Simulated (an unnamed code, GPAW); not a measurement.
## A script for SnGeF2 (PBE in single-zeta orbitals)

These are simulated results from GPAW 26.7.0, not measurements. The cell was built from a prototype and was relaxed with r2SCAN in plane waves (unnamed code). It may be hypothetical. It is a single sheet, repeated along a and b, with vacuum along c. All runs are without spin polarisation.

In-plane lattice: a = 4.584 Å, b = 4.584 Å, γ = 120.0°; thickness between the outer nuclei 4.24 Å. Around Ge lie 1 F at 1.76 Å and 3 Sn at 2.70 Å; around Sn lie 1 F at 1.93 Å and 3 Ge at 2.70 Å; around F lie 1 Ge at 1.76 Å; around F lie 1 Sn at 1.93 Å.

The basis is minimal: single zeta, one radial function for each shell that the log's basis lists. It describes the filled bands fairly and the empty ones poorly.

run.py reads:

```python
import json
from ase import Atoms
from gpaw import GPAW, PW, FermiDirac

atoms = Atoms(['Ge', 'Sn', 'F', 'F'],
              cell=[[4.58357462, 0.0, 0.0], [-2.29178731, 3.96949206, 0.0], [0.0, 0.0, 32.26546666]],
              scaled_positions=[[0.333333333, 0.666666667, 0.318436329], [0.666666667, 0.333333333, 0.301187506], [0.333333333, 0.666666667, 0.372882505], [0.666666667, 0.333333333, 0.241460006]],
              pbc=True)
calc = GPAW(mode='lcao', basis='sz(dzp)', h=0.2, xc='PBE', kpts={'size': (6, 6, 1), 'gamma': True},
            occupations=FermiDirac(0.02), maxiter=100, legacy_gpaw=True, txt='gpaw.txt')
atoms.calc = calc
res = {'energy': atoms.get_potential_energy(force_consistent=True)}
res['electrons'] = calc.get_number_of_electrons()
res['k'] = calc.get_ibz_k_points().tolist()
res['levels'] = [calc.get_eigenvalues(kpt=i).tolist() for i in range(len(res['k']))]
points = [[0.0, 0.0, 0.0], [0.5, 0.0, 0.0], [0.333333, 0.333333, 0.0]]
bands = calc.fixed_density(kpts=points, symmetry='off', txt='bands.txt')
res['points'] = [bands.get_eigenvalues(kpt=i).tolist() for i in range(len(points))]
json.dump(res, open('results.json', 'w'))
print('free energy (eV):', round(res['energy'], 5))
```

Command: `python run.py`.

The log gpaw.txt, trimmed of paths, versions and times, then the last line on the terminal. An iter line gives the energy in eV and the logarithms of the changes of orbitals (plane waves alone) and density (c: converged):

```
___ ___ ___ _ _ _
 |   |   |_  | | | |

 | | | | | . | | | |

 |__ |  _|___|_____|  26.7.0
 |___|_|

Input parameters:
  basis: sz(dzp)
  h: 0.2
  kpts: {gamma: True,
         size: (6, 6, 1)}
  maxiter: 100
  mode: lcao
  occupations: {fixmagmom: False,
                name: fermi-dirac,
                width: 0.02}
  xc: PBE

System changes: positions, numbers, cell, pbc, initial_charges, initial_magmoms

Initialize ...

species:
  Ge:
    name:    Germanium
    Z:       32.0
    valence: 4
    core:    28
    charge:  0.0  # [|e|]
    compensation charges:
      type: gauss
      rc: 0.32  # [Å]
      lmax: 2
    cutoffs:
      filter: 1.77  # [Å]
      core: 3.42  # [Å]
    projectors
    | kind |    occ | energy [eV] | rcut [Å] |

    |------|--------|-------------|----------|

    |   4s |  2.000 |     -11.726 |    1.005 |

    |   4p |  2.000 |      -3.896 |    1.005 |

    |    s |        |      15.485 |    1.005 |

    |    p |        |      23.315 |    1.005 |

    |    d |        |       0.000 |    1.005 |

    LCAO basis set for Ge:
      Name: sz(dzp)
      Number of radial functions: 2
      Number of spherical harmonics: 4
        l=0, rc=6.6406 Bohr: 4s-sz confined orbital
        l=1, rc=8.9688 Bohr: 4p-sz confined orbital
      Number of RI-basis functions 0

  Sn:
    name:    Tin
    Z:       50.0
    valence: 14
    core:    36
    charge:  0.0  # [|e|]
    compensation charges:
      type: gauss
      rc: 0.38  # [Å]
      lmax: 2
    cutoffs:
      filter: 2.23  # [Å]
      core: 2.35  # [Å]
    projectors
    | kind |    occ | energy [eV] | rcut [Å] |

    |------|--------|-------------|----------|

    |   5s |  2.000 |     -10.538 |    1.201 |

    |   5p |  2.000 |      -3.696 |    1.270 |

    |   4d | 10.000 |     -25.845 |    1.185 |

    |    s |        |      16.674 |    1.201 |

    |    p |        |      23.515 |    1.270 |

    |    d |        |       1.367 |    1.185 |

    LCAO basis set for Sn:
      Name: sz(dzp)
      Number of radial functions: 3
      Number of spherical harmonics: 9
        l=0, rc=7.1250 Bohr: 5s-sz confined orbital
        l=1, rc=9.5469 Bohr: 5p-sz confined orbital
        l=2, rc=4.0625 Bohr: 4d-sz confined orbital
      Number of RI-basis functions 0

  F:
    name:    Fluorine
    Z:       9.0
    valence: 7
    core:    2
    charge:  0.0  # [|e|]
    compensation charges:
      type: gauss
      rc: 0.20  # [Å]
      lmax: 2
    cutoffs:
      filter: 1.14  # [Å]
      core: 0.74  # [Å]
    projectors
    | kind |    occ | energy [eV] | rcut [Å] |

    |------|--------|-------------|----------|

    |   2s |  2.000 |     -29.898 |    0.635 |

    |   2p |  5.000 |     -11.110 |    0.635 |

    |    s |        |      -2.687 |    0.635 |

    |    p |        |      16.102 |    0.635 |

    |    d |        |       0.000 |    0.635 |

    LCAO basis set for F:
      Name: sz(dzp)
      Number of radial functions: 2
      Number of spherical harmonics: 4
        l=0, rc=3.8594 Bohr: 2s-sz confined orbital
        l=1, rc=4.8750 Bohr: 2p-sz confined orbital
      Number of RI-basis functions 0

Reference energy: -230536.492730  # eV

Spin-paired calculation

Convergence criteria:
 Maximum [total energy] change in last 3 cyles: 0.0005 eV / valence electron
 Maximum integral of absolute [dens]ity change: 0.0001 electrons / valence electron
 Maximum integral of absolute [eigenst]ate change: 4e-08 eV^2 / valence electron
 Maximum number of scf [iter]ations: 100
 (Square brackets indicate name in SCF output, whereas a 'c' in
 the SCF output indicates the quantity has converged.)

Symmetries present (total): 6

  ( 1  1  0)  ( 1  0  0)  ( 0  1  0)  ( 0 -1  0)  (-1  0  0)  (-1 -1  0)
  ( 0 -1  0)  ( 0  1  0)  (-1 -1  0)  (-1  0  0)  ( 1  1  0)  ( 1  0  0)
  ( 0  0  1)  ( 0  0  1)  ( 0  0  1)  ( 0  0  1)  ( 0  0  1)  ( 0  0  1)

36 k-points: 6 x 6 x 1 Monkhorst-Pack grid + [1/12,1/12,0.000000]
7 k-points in the irreducible part of the Brillouin zone
       k-points in crystal coordinates                weights
   0:     0.00000000    0.00000000    0.00000000          1/36
   1:     0.16666667    0.00000000    0.00000000          6/36
   2:     0.33333333   -0.16666667    0.00000000          6/36
   3:     0.33333333    0.00000000    0.00000000          6/36
   4:     0.33333333    0.33333333    0.00000000          2/36
   5:     0.50000000    0.33333333    0.00000000         12/36
   6:     0.50000000    0.50000000    0.00000000          3/36

Wave functions: LCAO
  Diagonalizer: Serial LAPACK
  Atomic Correction: dense with blas
  Data-type: complex

Occupation numbers: Fermi-Dirac:
  width: 0.0200  # eV

Eigensolver
   LCAO using direct dense diagonalizer

Densities:
  Coarse grid: 20*20*160 grid
  Fine grid: 40*40*320 grid
  Total Charge: 0.000000

Density mixing:
  Method: separate
  Backend: msr1
  Linear mixing parameter: 0.05
  old densities: 10
  Width of damping distribution: 1.1
  Damping of long wavelength oscillations: 20

Hamiltonian:
  XC and Coulomb potentials evaluated on a 40*40*320 grid
  Using the PBE Exchange-Correlation functional
  Interpolation: tri-quintic (5. degree polynomial)
  Poisson solver: FastPoissonSolver using
    Stencil: 8*3+1=25 point O(h^6) finite-difference Laplacian
    FFT axes: [np.int64(0), np.int64(1), np.int64(2)]
    FST axes: []

XC parameters: PBE with 2 nearest neighbor stencil

Total number of cores used: 1

Number of atoms: 4
Number of atomic orbitals: 21
Number of bands in calculation: 21
Number of valence electrons: 32
Bands to converge: occupied
Positions:
   0 Ge    -0.000000    2.646328   10.274497    ( 0.0000,  0.0000,  0.0000)
   1 Sn     2.291787    1.323164    9.717955    ( 0.0000,  0.0000,  0.0000)
   2 F     -0.000000    2.646328   12.031228    ( 0.0000,  0.0000,  0.0000)
   3 F      2.291787    1.323164    7.790820    ( 0.0000,  0.0000,  0.0000)

Unit cell:
           periodic     x           y           z      points  spacing
  1. axis:    yes    4.583575    0.000000    0.000000    20     0.1985
  2. axis:    yes   -2.291787    3.969492    0.000000    20     0.1985
  3. axis:    yes    0.000000    0.000000   32.265467   160     0.2017

  Lengths:   4.583575   4.583575  32.265467
  Angles:   90.000000  90.000000 120.000000

Effective grid spacing dv^(1/3) = 0.2093

iter:   1   -14.480218        c
iter:   2   -13.802075        c -1.15
iter:   3   -11.656469        c -1.19
iter:   4   -11.362847        c -1.48
iter:   5   -11.200918        c -1.74
iter:   6   -11.172253        c -2.17
iter:   7   -11.174275        c -2.49
iter:   8   -11.166801c       c -2.40
iter:   9   -11.166795c       c -3.61
iter:  10   -11.166779c       c -3.72
iter:  11   -11.166778c       c -4.53c

Converged after 11 iterations.

Energy contributions relative to reference atoms: (reference = -230536.492730)

Kinetic:       +107.663407
Potential:      -94.857597
External:        +0.000000
XC:             -25.409576
Entropy (-ST):   -0.001540
Local:           +1.437758
SIC:             +0.000000
--------------------------
Free energy:    -11.167549
Extrapolated:   -11.166778

Showing only first 2 kpts
 Kpt  Band  Eigenvalues  Occupancy
  0    14     -5.78144    2.00000
  0    15     -4.89194    1.01985
  0    16     -4.89036    0.98018
  0    17     -2.53865    0.00000

  1    14     -6.43716    2.00000
  1    15     -5.14572    1.99999
  1    16     -3.89027    0.00000
  1    17     -2.28809    0.00000

Fermi level: -4.89115

Gap: 0.002 eV
Transition (v -> c):
  (s=0, k=0, n=15, [0.00, 0.00, 0.00]) -> (s=0, k=0, n=16, [0.00, 0.00, 0.00])
No difference between direct/indirect transitions

free energy (eV): -11.16755
```

The gap in the log is over the mesh alone; results.json adds the listed points. PBE in single-zeta orbitals gives no gap at the points read. On the same cell, plane-wave PBE (unnamed code, 6×6×1 k points and the special points) gives no gap at the points read and r2SCAN no gap at the points read; on shared hosts these took about 17 and 45 core-seconds on the 4-atom cell. Spin-orbit coupling, left out in all these runs, can cut or reorder the gap by tenths of an eV, up to about 1 eV with Pb or Bi.

Spin-orbit coupling is left out, which matters wherever the heavy atoms make up the band edges.
